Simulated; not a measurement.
# Be started at a second open point in cubic perovskite SrHfO3, 41 atoms, charge 0

All numbers come from an electronic-structure code (PAW, plane waves, no spin–orbit coupling) at the single k point (¼, ¼, ¼) without its symmetry partners. The atoms were relaxed with PBEsol in a fixed cell; other functionals are single points on those atoms unless said otherwise. The valence top and gap of the host come from its small cell on a dense mesh, with the band extrema sought between the mesh points, lined up by the mean potential, PBEsol gap 3.72 eV, r²SCAN gap 4.39 eV.

Cell: a = 8.211 Å, b = 8.211 Å, c = 8.211 Å, α = 90.00°, β = 90.00°, γ = 90.00°.

Nearest atoms after relaxation, from the placed atom (for vacancies from the middle of the vacant sites): O at 1.49 Å, O at 1.54 Å, O at 1.55 Å, Hf at 2.45 Å, Sr at 2.60 Å, Sr at 2.61 Å, Hf at 2.65 Å, O at 3.08 Å.

Chemical potentials μ are those of reference phases of the elements at zero temperature by the same functional (the usual solids, diamond for C, grey Sn, and the molecules H2, N2, O2, F2, Cl2, Br2 and S8).

```tsv
functional	E(defect) − E(host) − Σ nμ + q·E_VBM (eV)	monopole (eV)	alignment (eV)	formation energy at E_F = VBM (eV)	moment (μB)	wall time, shared host
PBEsol	2.63	0.00	0.00	2.63	0 (no spin)	2.4 min on 8 threads of Neoverse-V2 (relaxation)
```

Task: Estimate the formation energy and moment that r²SCAN gives on these atoms.

Result: 3.41 eV at E_F = VBM, moment 0 (no spin).

r²SCAN one-electron levels near the gap (the ten most localised at most), from the host's valence top:

| level (eV) | spin | filling | atoms sharing it | element of the atom with most weight |
| --- | --- | --- | --- | --- |
| -0.30 | both | 2.00 | 4.9 | O |
| -0.21 | both | 2.00 | 4.2 | O |
| 4.27 | both | 2.00 | 10.5 | Hf |

All elements are taken at their own reference at once; growth conditions shift these energies, within the limits that competing phases set.

The ideal cubic host may itself distort, and that gain is in these energies.

One k point and a cell of this size can leave errors of several tenths of an eV in such numbers.
